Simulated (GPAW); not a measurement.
The system is GaF.

```
Ga F
1.0
     0.00000    2.57696    2.57696
     2.57696    0.00000    2.57696
     2.57696    2.57696    0.00000
Ga F
1 1
Direct
  0.25000 0.25000 0.25000
  0.00000 0.00000 0.00000
```

The cell was built by a generator and needn't be a form met in nature.

```yaml
Program: GPAW 26.7.0
Task: relaxation of cell and atoms
Functional: LDA
Potentials_or_basis: the program's PAW data sets (release 1.2.1) made for this functional
Cutoff: 800 eV
Basis: pw
k_mesh: 9 × 9 × 9
Occupations: fermi-dirac, width 0.05 eV
Spin: no spin polarisation
```

At the start: pressure 6.7 GPa; volume 17.11 Å³/atom.

Question: How do energy, volume and symmetry change on relaxing?

Answer: Over 4 steps the energy falls by 56.0 meV/atom and the volume is 19.37 Å³/atom (+13.2 %); space group F-43m (No. 216, to 0.05 Å).

The path:
```
step  energy change (eV)  largest force (eV/Å)  pressure (GPa)  volume (Å³)
   1              0.0000                0.0000            6.73        34.23
   2             -0.0240                0.0000            5.72        34.76
   3             -0.1087                0.0000            0.56        38.29
   4             -0.1121                0.0000            0.06        38.74
```

Final structure:
```cif
data_structure
_symmetry_space_group_name_H-M 'P 1'
_symmetry_Int_Tables_number 1
_cell_length_a 3.7979
_cell_length_b 3.7979
_cell_length_c 3.7979
_cell_angle_alpha 60.000
_cell_angle_beta 60.000
_cell_angle_gamma 60.000
_cell_volume 38.74
loop_
_atom_site_label
_atom_site_type_symbol
_atom_site_fract_x
_atom_site_fract_y
_atom_site_fract_z
_atom_site_occupancy
Ga1 Ga 0.25000 0.25000 0.25000 1
F1 F 0.00000 0.00000 0.00000 1
```

Caveat: the data sets keep Ga 3d, Li 1s and Be 1s frozen, and some such compounds lay over 1.5 % in volume off other programs; the real-space grid changes only in steps as the cell moves.

Time and hardware: the LDA cell relaxation behind this (2 atoms in its input) needed 47 s of wall time on one thread of Arm Neoverse V2. The host was shared with other jobs, which can slow a run.
